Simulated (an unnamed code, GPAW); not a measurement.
# Ballistic transport through benzene-1,4-dithiol between two Ir chains, from relaxation to T(E)

How well does benzene-1,4-dithiol between two Ir chains conduct once its atoms have relaxed, and how much do cheaper levels lose?

Calculated with GPAW 26.7.0 and the unnamed code; unnamed-code plane waves; relaxation of the junction with the lead ends held; PAW set soft_1, in the first sound run; inputs show where later runs differ.

### Step 1. Starting point

The cell holds 28 atoms: 16 Ir, 2 S, 4 H and 6 C. Its edges and angles: a = 11.443 Å, b = 9.000 Å, c = 43.399 Å, α = 90.0°, β = 90.0°, γ = 90.0°. Regions: left lead, 8 atoms (8 Ir); channel, 12 atoms (2 S, 4 H and 6 C); right lead, 8 atoms (8 Ir). Vacuum lies along a and b. The structure is stacked along c, and the current runs across the ab planes.

### Step 2. Relaxing the atoms

Transmission follows bond lengths closely, so the atoms between the held lead ends are relaxed first, from a slightly shaken start that lets symmetry break.

Contents of input.yaml:

```yaml
crystal:
  lattice:
    - [11.4432673891, 0.0, 0.0]
    - [0.0, 9.0, 0.0]
    - [0.0, 0.0, 43.3989756603]
  atoms:
    - { symbol: Ir, position: [0.5, 0.5, 0.0264983213] }
    - { symbol: Ir, position: [0.5, 0.5, 0.0794949638] }
    - { symbol: Ir, position: [0.5, 0.5, 0.1324916064] }
    - { symbol: Ir, position: [0.5, 0.5, 0.1854882489] }
    - { symbol: Ir, position: [0.5, 0.5, 0.2384848915] }
    - { symbol: Ir, position: [0.5, 0.5, 0.291481534] }
    - { symbol: Ir, position: [0.4968360886, 0.5004378597, 0.3443184974] }
    - { symbol: Ir, position: [0.498625703, 0.5009711253, 0.3981165713] }
    - { symbol: S, position: [0.3825102927, 0.6323702339, 0.4338121826] }
    - { symbol: H, position: [0.6254462566, 0.6405631397, 0.4533455264] }
    - { symbol: C, position: [0.4506451123, 0.6312481373, 0.4717812837] }
    - { symbol: C, position: [0.5681733937, 0.6339751372, 0.4739831228] }
    - { symbol: H, position: [0.2901462614, 0.6365882993, 0.495110501] }
    - { symbol: C, position: [0.3728864984, 0.6389570692, 0.4967501026] }
    - { symbol: C, position: [0.6230379766, 0.6417011827, 0.5018869334] }
    - { symbol: H, position: [0.7151061569, 0.6408605123, 0.5060074248] }
    - { symbol: C, position: [0.4306996139, 0.6325919482, 0.5256998993] }
    - { symbol: C, position: [0.5492391331, 0.6358511387, 0.5297427474] }
    - { symbol: H, position: [0.3738101507, 0.6377505206, 0.5466697822] }
    - { symbol: S, position: [0.6153916791, 0.6364068064, 0.5650821882] }
    - { symbol: Ir, position: [0.4977878789, 0.5025309486, 0.6028622829] }
    - { symbol: Ir, position: [0.5033600305, 0.4946710963, 0.6560550327] }
    - { symbol: Ir, position: [0.5, 0.5, 0.708518466] }
    - { symbol: Ir, position: [0.5, 0.5, 0.7615151085] }
    - { symbol: Ir, position: [0.5, 0.5, 0.8145117511] }
    - { symbol: Ir, position: [0.5, 0.5, 0.8675083936] }
    - { symbol: Ir, position: [0.5, 0.5, 0.9205050362] }
    - { symbol: Ir, position: [0.5, 0.5, 0.9735016787] }
kpoints:
  mp_grid: { grid: [1, 1, 2] }
hamiltonian:
  xc: pbe
  pseudopotentials: { kind: paw, paw: { folder: soft_1 } }
scf:
  occupations: { method: fermi_dirac, width: 0.1 }
relax:
  f_tol: 0.03
  max_steps: 80
  constraints: [{ sites: [0, 1, 2, 3, 4, 5, 22, 23, 24, 25, 26, 27] }]
```

The run is started by

```bash
$ dft run input.yaml --threads 4 --pin off --max-ram 8192MiB --backend cpu --events-out ev --progress --plain --runs-dir out
```

Numbers of over 12 decimals in the logs are rounded to 6 here.

Output:

```text
Engine: dft, aarch64-unknown-linux-gnu
Pseudopotentials: kind: paw
Pseudopotential: Ir, paw, valence charge 17, recommended cutoff 420 eV (normal), soft_1/Ir.paw
Pseudopotential: S, paw, valence charge 6, recommended cutoff 420 eV (normal), soft_1/S.paw
Pseudopotential: H, paw, valence charge 1, recommended cutoff 420 eV (normal), soft_1/H.paw
Pseudopotential: C, paw, valence charge 4, recommended cutoff 420 eV (normal), soft_1/C.paw
Functional definition: PBE
  parameter kappa = 0.804
  parameter beta = 0.066725
  exchange = pbe_x(kappa = kappa, mu = beta*pi^2/3)
  correlation = pbe_c(beta = beta)
Crystal: 28 atoms, lattice volume = 4469.635 Å³
Basis set: ecut = 420 eV, 87289 PW (Γ), exchange–correlation on 160×128×600 points (8 copies of the dense FFT grid, shifted against one another)
Bands: 188, of which v1, the nominal top of the filled ones, is band 156 counted from 1 (155 counted from 0)
Symmetry: 1 space group operations
Space group: P1 (ITA 1), of the structure as read, at distance tolerance 1.6e-4 Å
k-points: 2
Non-local potential: Ir, projectors of the file, l = 0: 3, l = 1: 2, l = 2: 2, l = 3: 1
Non-local potential: S, projectors of the file, l = 0: 2, l = 1: 2, l = 2: 1
Non-local potential: H, projectors of the file, l = 0: 2, l = 1: 1
Non-local potential: C, projectors of the file, l = 0: 2, l = 1: 2, l = 2: 1
PAW form: soft (Blöchl's): semilocal exchange-correlation on the pseudo side does not see the compensation charge
PAW one-centre angular grid: Ir, 590 points (default); XC on 64 Gauss nodes
PAW one-centre angular grid: S, 110 points (default); XC on 64 Gauss nodes
PAW one-centre angular grid: H, 110 points (default); XC on 64 Gauss nodes
PAW one-centre angular grid: C, 110 points (default); XC on 64 Gauss nodes
Initial density: superposition of atomic densities (neutral atoms: chi_scale 0, normalization atom)
Initial wavefunctions: pseudopotential atomic-orbital guess
Functional: x = pbe(κ = 0.804, μ = 0.219515), c = pbe(β = 0.066725)
SCF iter   1: F=—  HF=-194310.714292 eV  |F-HF|=—  |Δ(HF+E_count)|=         —  Δρ=2.66e-2  dr2=3.96e1  ethr=3.10e-3  ⟨swp⟩=7.0  Hψ=1698  notcnv=0  defer=1
preconditioner: auto → LDOS  [metal: Δε(μ)=0.083 eV  Ē_g=4.913 eV  σ=0.100 eV  W_gap=0.21  n_scr=406 (ndim 8)  ℏωp=7.4 eV  f_vac=0.774  D(μ)=43.66/eV (n_scr^D=168)  β→1.0]
SCF iter   2: F=—  HF=-194302.508853 eV  |F-HF|=—  |Δ(HF+E_count)|=    8.21e0  Δρ=1.31e-2  dr2=9.27e0  ethr=3.10e-3  ⟨swp⟩=5.0  Hψ=937  notcnv=0  defer=6
SCF iter   3: F=—  HF=-194300.811444 eV  |F-HF|=—  |Δ(HF+E_count)|=    1.70e0  Δρ=3.90e-3  dr2=1.07e0  ethr=2.97e-3  ⟨swp⟩=3.0  Hψ=893  notcnv=0  defer=9
SCF iter   4: F=—  HF=-194300.659863 eV  |F-HF|=—  |Δ(HF+E_count)|=   1.52e-1  Δρ=1.17e-3  dr2=9.41e-2  ethr=3.43e-4  ⟨swp⟩=2.5  Hψ=673  notcnv=0  defer=7
SCF iter   5: F=—  HF=-194300.650847 eV  |F-HF|=—  |Δ(HF+E_count)|=   9.02e-3  Δρ=4.99e-4  dr2=1.65e-2  ethr=3.02e-5  ⟨swp⟩=2.0  Hψ=559  notcnv=0  defer=7
SCF iter   6: F=—  HF=-194300.650650 eV  |F-HF|=—  |Δ(HF+E_count)|=   1.97e-4  Δρ=2.08e-4  dr2=2.96e-3  ethr=5.28e-6  ⟨swp⟩=2.5  Hψ=549  notcnv=0  defer=7
SCF iter   7: F=—  HF=-194300.650663 eV  |F-HF|=—  |Δ(HF+E_count)|=   1.27e-5  Δρ=7.44e-5  dr2=5.71e-4  ethr=9.50e-7  ⟨swp⟩=2.0  Hψ=560  notcnv=0  defer=7
SCF iter   8: F=—  HF=-194300.650733 eV  |F-HF|=—  |Δ(HF+E_count)|=   7.06e-5  Δρ=3.22e-5  dr2=1.06e-4  ethr=1.83e-7  ⟨swp⟩=2.0  Hψ=492  notcnv=0  defer=7
SCF iter   9: F=—  HF=-194300.650758 eV  |F-HF|=—  |Δ(HF+E_count)|=   2.50e-5  Δρ=1.69e-5  dr2=2.92e-5  ethr=3.41e-8  ⟨swp⟩=2.5  Hψ=572  notcnv=0  defer=7
SCF iter  10: F=-194300.650755 eV  HF=-194300.650762 eV  |F-HF|=7.11e-6  |Δ(HF+E_count)|=   3.72e-6  Δρ=9.24e-6  dr2=1.00e-5  ethr=7.21e-9  ⟨swp⟩=4.0  Hψ=1067  notcnv=0
SCF 1 converged in 10 iterations: F = -194300.650755 eV  dr2 = 1.00e-5
  greatest PAW one-centre occupation: 1.000 electrons in one spin orbital (limit 2), on the Ir atom at site 21 (counted from 0), in its partial waves of l = 0
relax step   1: F+E_penalty+E_count = -194300.65075505 eV  Δ(F+E_penalty+E_count) = +0.000e0 eV  max|allowed force component| = 8.810e0 eV/Å  Δτ_max = 0.0000 Å  (10 SCF iters, dr2 threshold 2.25e-5 eV, accepted)
Initial density: handed on by an earlier stage of this run
Initial wavefunctions: those handed on with the density
iter 1 solved again at ethr=6.60e-4 eV; its pass at ethr=3.10e-3 eV (dr2=2.06e0 eV) is discarded
SCF iter   1: F=—  HF=-194302.205910 eV  |F-HF|=—  |Δ(HF+E_count)|=         —  Δρ=6.91e-3  dr2=2.03e0  ethr=6.60e-4  ⟨swp⟩=1.0  Hψ=1625  notcnv=0  defer=7
preconditioner: auto → LDOS  [metal: Δε(μ)=0.020 eV  Ē_g=4.814 eV  σ=0.100 eV  W_gap=0.05  n_scr=406 (ndim 8)  ℏωp=7.5 eV  f_vac=0.792  D(μ)=53.32/eV (n_scr^D=236)  β→1.0]
SCF iter   2: F=—  HF=-194302.086930 eV  |F-HF|=—  |Δ(HF+E_count)|=   1.19e-1  Δρ=2.71e-3  dr2=4.14e-1  ethr=6.49e-4  ⟨swp⟩=3.0  Hψ=796  notcnv=0  defer=7
SCF iter   3: F=—  HF=-194301.983309 eV  |F-HF|=—  |Δ(HF+E_count)|=   1.04e-1  Δρ=1.13e-3  dr2=7.06e-2  ethr=1.33e-4  ⟨swp⟩=3.0  Hψ=887  notcnv=0  defer=8
SCF iter   4: F=—  HF=-194301.970642 eV  |F-HF|=—  |Δ(HF+E_count)|=   1.27e-2  Δρ=2.52e-4  dr2=5.00e-3  ethr=2.26e-5  ⟨swp⟩=2.0  Hψ=452  notcnv=0  defer=8
SCF iter   5: F=—  HF=-194301.970444 eV  |F-HF|=—  |Δ(HF+E_count)|=   1.99e-4  Δρ=1.11e-4  dr2=1.29e-3  ethr=1.60e-6  ⟨swp⟩=3.0  Hψ=563  notcnv=0  defer=7
SCF iter   6: F=—  HF=-194301.970588 eV  |F-HF|=—  |Δ(HF+E_count)|=   1.44e-4  Δρ=5.62e-5  dr2=3.38e-4  ethr=4.13e-7  ⟨swp⟩=1.0  Hψ=367  notcnv=0  defer=7
SCF iter   7: F=-194301.970597 eV  HF=-194301.970627 eV  |F-HF|=2.99e-5  |Δ(HF+E_count)|=   3.94e-5  Δρ=2.29e-5  dr2=4.34e-5  ethr=3.21e-8  ⟨swp⟩=3.5  Hψ=1342  notcnv=0
SCF 2 converged in 7 iterations: F = -194301.970597 eV  dr2 = 4.34e-5
relax step   2: F+E_penalty+E_count = -194301.97059708 eV  Δ(F+E_penalty+E_count) = -1.320e0 eV  max|allowed force component| = 2.505e0 eV/Å  Δτ_max = 0.1924 Å  (7 SCF iters, dr2 threshold 1.00e-4 eV, accepted)
SCF iter   1: F=—  HF=-194302.567063 eV  |F-HF|=—  |Δ(HF+E_count)|=         —  Δρ=4.04e-3  dr2=5.22e-1  ethr=2.18e-3  ⟨swp⟩=5.0  Hψ=1003  notcnv=0  defer=9
preconditioner: auto → LDOS  [metal: Δε(μ)=0.014 eV  Ē_g=4.824 eV  σ=0.100 eV  W_gap=0.03  n_scr=406 (ndim 8)  ℏωp=7.5 eV  f_vac=0.791  D(μ)=52.56/eV (n_scr^D=224)  β→1.0]
SCF iter   2: F=—  HF=-194302.512434 eV  |F-HF|=—  |Δ(HF+E_count)|=   5.46e-2  Δρ=1.97e-3  dr2=2.00e-1  ethr=1.67e-4  ⟨swp⟩=2.0  Hψ=798  notcnv=0  defer=9
SCF iter   3: F=—  HF=-194302.478692 eV  |F-HF|=—  |Δ(HF+E_count)|=   3.37e-2  Δρ=7.33e-4  dr2=5.40e-2  ethr=6.40e-5  ⟨swp⟩=2.0  Hψ=631  notcnv=0  defer=9
[...]
relax step  15: F+E_penalty+E_count = -194303.61617463 eV  Δ(F+E_penalty+E_count) = -2.532e-3 eV  max|allowed force component| = 1.073e-1 eV/Å  Δτ_max = 0.1367 Å  (7 SCF iters, dr2 threshold 4.76e-6 eV, accepted)
relax step  16: F+E_penalty+E_count = -194303.61854789 eV  Δ(F+E_penalty+E_count) = -2.373e-3 eV  max|allowed force component| = 9.852e-2 eV/Å  Δτ_max = 0.0700 Å  (7 SCF iters, dr2 threshold 1.15e-5 eV, accepted)
relax step  17: F+E_penalty+E_count = -194303.62155072 eV  Δ(F+E_penalty+E_count) = -3.003e-3 eV  max|allowed force component| = 8.352e-2 eV/Å  Δτ_max = 0.1095 Å  (7 SCF iters, dr2 threshold 8.18e-6 eV, accepted)
relax step  18: F+E_penalty+E_count = -194303.62325139 eV  Δ(F+E_penalty+E_count) = -1.701e-3 eV  max|allowed force component| = 5.466e-2 eV/Å  Δτ_max = 0.0817 Å  (7 SCF iters, dr2 threshold 5.01e-6 eV, accepted)
relax step  19: F+E_penalty+E_count = -194303.62468221 eV  Δ(F+E_penalty+E_count) = -1.431e-3 eV  max|allowed force component| = 4.488e-2 eV/Å  Δτ_max = 0.1180 Å  (8 SCF iters, dr2 threshold 1.28e-6 eV, accepted)
relax step  20: F+E_penalty+E_count = -194303.62500417 eV  Δ(F+E_penalty+E_count) = -3.220e-4 eV  max|allowed force component| = 9.004e-2 eV/Å  Δτ_max = 0.1108 Å  (9 SCF iters, accepted)
relax step  21: F+E_penalty+E_count = -194303.62554649 eV  Δ(F+E_penalty+E_count) = -5.423e-4 eV  max|allowed force component| = 3.700e-2 eV/Å  Δτ_max = 0.0107 Å  (6 SCF iters, dr2 threshold 5.46e-6 eV, accepted)
relax step  22: F+E_penalty+E_count = -194303.62582095 eV  Δ(F+E_penalty+E_count) = -2.745e-4 eV  max|allowed force component| = 3.671e-3 eV/Å  Δτ_max = 0.0103 Å  (8 SCF iters, accepted)
relax step  23: F+E_penalty+E_count = -194303.62600436 eV  Δ(F+E_penalty+E_count) = -1.834e-4 eV  max|allowed force component| = 1.093e-2 eV/Å  Δτ_max = 0.0413 Å  (8 SCF iters, accepted)
relax step  24: F+E_penalty+E_count = -194303.62607757 eV  Δ(F+E_penalty+E_count) = -7.321e-5 eV  max|allowed force component| = 3.985e-2 eV/Å  Δτ_max = 0.0967 Å  (9 SCF iters, accepted)
relax step  25: F+E_penalty+E_count = -194303.62619780 eV  Δ(F+E_penalty+E_count) = -1.202e-4 eV  max|allowed force component| = 1.338e-2 eV/Å  Δτ_max = 0.0212 Å  (6 SCF iters, dr2 threshold 1.59e-6 eV, accepted)
iter 1 solved again at ethr=2.05e-10 eV; its pass at ethr=3.10e-3 eV (dr2=6.41e-7 eV) is discarded
SCF iter   1: F=—  HF=-194303.626267 eV  |F-HF|=—  |Δ(HF+E_count)|=         —  Δρ=2.56e-6  dr2=6.43e-7  ethr=2.05e-10  ⟨swp⟩=1.0  Hψ=1048  notcnv=0
preconditioner: auto → LDOS  [metal: Δε(μ)=0.077 eV  Ē_g=4.822 eV  σ=0.100 eV  W_gap=0.19  n_scr=406 (ndim 8)  ℏωp=7.5 eV  f_vac=0.791  D(μ)=49.12/eV (n_scr^D=206)  β→1.0]
SCF iter   2: F=—  HF=-194303.626198 eV  |F-HF|=—  |Δ(HF+E_count)|=   6.90e-5  Δρ=2.03e-6  dr2=3.69e-7  ethr=2.05e-10  ⟨swp⟩=3.0  Hψ=567  notcnv=0
SCF iter   3: F=—  HF=-194303.626198 eV  |F-HF|=—  |Δ(HF+E_count)|=   2.01e-9  Δρ=1.03e-6  dr2=1.04e-7  ethr=1.18e-10  ⟨swp⟩=2.0  Hψ=625  notcnv=0
SCF iter   4: F=-194303.626198 eV  HF=-194303.626198 eV  |F-HF|=7.39e-9  |Δ(HF+E_count)|=   3.55e-8  Δρ=5.43e-7  dr2=2.59e-8  ethr=3.21e-11  ⟨swp⟩=4.0  Hψ=1130  notcnv=0
SCF 26 converged in 4 iterations: F = -194303.626198 eV  dr2 = 2.59e-8
relax step  26: F+E_penalty+E_count = -194303.62619825 eV  Δ(F+E_penalty+E_count) = -4.483e-7 eV  max|allowed force component| = 1.339e-2 eV/Å  Δτ_max = 0.0000 Å  (4 SCF iters, accepted)
SCF converged after 4 iterations
Free energy (F): -194303.626198 eV
Harris-Foulkes:  -194303.626198 eV  (|F-HF|=7.39e-9)
Internal energy: -194302.077596 eV  (E = F + TS)
E sigma→0 (E₀):  -194302.851897 eV
Entropy (-TS):   -1.548602 eV (-55.307 meV/atom)
Fermi energy:    -3.677757 eV
--- Per-component energies (eV) ---
  E_band       = -9320.182659
  E_kinetic    = 9389.930445
  E_local      = -99943.560200  (includes V_loc(G=0)·N_el)
  E_nonlocal   = 3295.754627
  E_hartree    = 43543.773692
  E_xc         = -4107.984963
  E_vxc        = -4564.305859  (∫ρ·V_xc dr)
  E_paw        = -150078.216079  (= ΣΔE_a)
  E_vpaw       = -4585.550434  (= ΣTr[D̂ρ^β])
  E_aug_tail   = 0.001600  (compensation charges beyond the density's cutoff)
  E_ewald      = 3598.223281
  E_smearing   = -1.548602  (= −TS)
  E_closure    = -0.000000  (closes the sum)
  Σ components = -194303.626198   (vs F -194303.626198, Δ=0.00e0)
--- Forces (eV/Å), atoms counted from 1 ---
  atom   1  Ir     0.01295425    -0.00067529     0.00218369
  atom   2  Ir    -0.05369241    -0.00053776    -0.03992076
  atom   3  Ir     0.06043281     0.00070530    -0.06424352
  atom   4  Ir    -0.06471792     0.00016001     0.16500791
  atom   5  Ir    -0.38494107     0.01264977     0.08075297
  atom   6  Ir     0.49380482    -0.01127058     0.30916007
  atom   7  Ir     0.01268744    -0.00060083    -0.00631761
  atom   8  Ir    -0.00305452     0.00001880    -0.00830777
  atom   9  S      0.00213401     0.00045602     0.00392581
  atom  10  H      0.00040855    -0.00050601     0.00015810
  atom  11  C     -0.00717518    -0.00084064    -0.00344110
  atom  12  C      0.00288338     0.00009896    -0.00031058
  atom  13  H      0.00067548    -0.00049327    -0.00415492
  atom  14  C      0.00028958     0.00027025     0.01111058
  atom  15  C     -0.00007110     0.00015165    -0.01338766
  atom  16  H      0.00004543    -0.00049405     0.00411025
  atom  17  C     -0.00315775     0.00032417    -0.00082193
  atom  18  C      0.00651071    -0.00057991     0.00664135
  atom  19  H      0.00038837    -0.00027496     0.00037985
  atom  20  S     -0.00025133     0.00069047    -0.00583037
  atom  21  Ir    -0.00226664     0.00021311     0.01091110
  atom  22  Ir    -0.01094719    -0.00026877     0.01103036
  atom  23  Ir    -0.49333293    -0.00942582    -0.31440067
  atom  24  Ir     0.38543870     0.01078900    -0.08130916
  atom  25  Ir     0.06437012    -0.00013136    -0.16469228
  atom  26  Ir    -0.06029438     0.00097746     0.06412534
  atom  27  Ir     0.05353947    -0.00077477     0.03953754
  atom  28  Ir    -0.01278198    -0.00059721    -0.00191908
  max |Σ_I F_I| component: 1.21e-4 eV/Å
--- Relaxed structure (26 steps of the walk, 26 accepted, 0 SCFs on fresh bases) ---
  F+E_penalty+E_count = -194303.62619825 eV   max|allowed force component| = 1.339e-2 eV/Å
  atoms:
    - { symbol: Ir, position: [0.5, 0.5, 0.0264983213] }
    - { symbol: Ir, position: [0.5, 0.5, 0.0794949638] }
    - { symbol: Ir, position: [0.5, 0.5, 0.132492] }
    - { symbol: Ir, position: [0.5, 0.5, 0.1854882489] }
    - { symbol: Ir, position: [0.5, 0.5, 0.238485] }
    - { symbol: Ir, position: [0.5, 0.5, 0.291481534] }
    - { symbol: Ir, position: [0.400073, 0.503752, 0.337724] }
    - { symbol: Ir, position: [0.479560, 0.502244, 0.386198] }
    - { symbol: S, position: [0.393068, 0.503739, 0.431439] }
    - { symbol: H, position: [0.645624, 0.503546, 0.457245] }
    - { symbol: C, position: [0.460609, 0.503415, 0.468578] }
    - { symbol: C, position: [0.581141, 0.503405, 0.475733] }
    - { symbol: H, position: [0.287427, 0.503414, 0.488982] }
    - { symbol: C, position: [0.381021, 0.503337, 0.493761] }
    - { symbol: C, position: [0.618853, 0.503349, 0.506204] }
    - { symbol: H, position: [0.712444, 0.503443, 0.510984] }
    - { symbol: C, position: [0.418734, 0.503182, 0.524232] }
    - { symbol: C, position: [0.539268, 0.503201, 0.531385] }
    - { symbol: H, position: [0.354240, 0.503133, 0.542718] }
    - { symbol: S, position: [0.606835, 0.503224, 0.568522] }
    - { symbol: Ir, position: [0.520408, 0.501873, 0.613769] }
    - { symbol: Ir, position: [0.599829, 0.503085, 0.662250] }
    - { symbol: Ir, position: [0.5, 0.5, 0.708518466] }
    - { symbol: Ir, position: [0.5, 0.5, 0.761515] }
    - { symbol: Ir, position: [0.5, 0.5, 0.8145117511] }
    - { symbol: Ir, position: [0.5, 0.5, 0.867508] }
    - { symbol: Ir, position: [0.5, 0.5, 0.920505] }
    - { symbol: Ir, position: [0.5, 0.5, 0.9735016787] }
```

Run time: 13 min. Hardware: 4 threads of Arm Neoverse V1, shared host; peak memory 7.2 GiB.

Step by step (22 of 26):

```csv
step,energy less that of the first step (eV),largest force component (eV/Å)
1,0.0000,8.8102
2,-1.3198,2.5050
3,-1.8233,0.7453
5,-2.4217,0.5228
6,-2.6801,0.2543
7,-2.8554,0.2155
8,-2.9312,0.1606
9,-2.9451,0.1062
11,-2.9536,0.0138
12,-2.9573,0.0379
13,-2.9601,0.0626
14,-2.9629,0.0690
15,-2.9654,0.1073
16,-2.9678,0.0985
18,-2.9725,0.0547
19,-2.9739,0.0449
20,-2.9742,0.0900
21,-2.9748,0.0370
22,-2.9751,0.0037
24,-2.9753,0.0399
25,-2.9754,0.0134
26,-2.9754,0.0134
```

The atoms that moved most (Å):

```csv
atom,dx,dy,dz,length
H10,0.231,-1.233,0.169,1.266
C15,-0.048,-1.245,0.187,1.260
H16,-0.030,-1.237,0.216,1.256
H19,-0.224,-1.212,-0.172,1.244
C14,0.093,-1.221,-0.130,1.231
H13,-0.031,-1.199,-0.266,1.228
S20,-0.098,-1.199,0.149,1.212
C18,-0.114,-1.194,0.071,1.201
```

This step gave:

```yaml
free_energy: -194303.6262 eV
smearing_term_ts: 1.549 eV
symmetry_operations: 1
```

The relaxation lowered the energy of the cell by 2.98 eV.

(Part 1 of 4 ends here.)

[Logs are printed without paths, hosts, clocks, repeated set-up lines and the standing remarks that a program may print on its own settings, such as how far it seeks lower states.]

[Hosts, paths, dates, database ids (printed as entryN), source tags and the programs' standing remarks are cut or masked in the printed files.]
